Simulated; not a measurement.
**Vibrational response of HfTi$_{2}$O$_{6}$**

Method: DFT PBE, scalar-relativistic, plane waves, PAW. Cutoff 420 eV, 6×6×4 k-points (Γ-centred), fixed occupations. No spin polarisation. Phonons by linear response, acoustic sum rule imposed.

The cell, relaxed at this level:
```xyz
9
Lattice="5.1766 -2.9052 0.0366 5.1766 2.9052 0.0366 -0.0482 0.0000 6.4752" Properties=species:S:1:pos:R:3 pbc="T T T"
Hf    5.1766    0.0012    0.0366
Ti    2.5722    1.4521    2.2046
Ti    7.7328    1.4521    4.3439
O     6.3194   -1.1002    1.1773
O     8.0670   -0.0020    3.2971
O     6.2877    1.1021    5.3875
O     3.9857   -1.1002    5.3712
O     2.2380   -0.0020    3.2514
O     4.0173    1.1021    1.1610
```

The cell was found from a structure generator's guess, not taken from experiment. Spin–orbit coupling is left out, which matters for heavy elements. Modes under 40 cm⁻¹ are poorly fixed.

Question: Is this structure stable against zone-centre distortions?

Answer: Yes, at Γ: no optical mode is imaginary. Strains and other wave vectors aren't tested by this run.

Question: List the optical modes at Γ without the LO field (i marks imaginary ones).

Answer:
```
frequency (THz)  degeneracy  IR intensity of the level ((D/Å)²/amu)
           0.64           1                                    0.00
           1.94           1                                    0.00
           2.08           1                                    0.00
           4.63           1                                    0.12
           4.80           1                                    0.00
           4.92           1                                    0.07
           6.00           1                                    1.01
           7.78           1                                    2.02
           7.80           1                                    0.20
           7.85           1                                    0.97
           8.41           1                                    0.00
           8.42           1                                    0.00
          10.10           1                                    0.00
          10.79           1                                    0.07
          12.49           1                                    0.22
          12.90           1                                    3.78
          13.39           1                                    0.00
          15.36           1                                    0.76
          18.96           1                                  105.65
          19.76           1                                  124.89
          20.17           1                                  109.10
          20.41           1                                   20.20
          28.16           1                                    0.60
          28.38           1                                    0.00
```

The PBE phonon run behind this took 19 min on 4 threads of Intel Xeon at 2.5 GHz (Skylake/Cascade Lake), with a peak memory of 3.3 GiB. Command: `dft run input.yaml --threads 4 --pin off --max-ram 8192MiB --backend cpu --events-out ev --progress --plain --runs-dir out`. The host was shared with other jobs. The program was a development build.
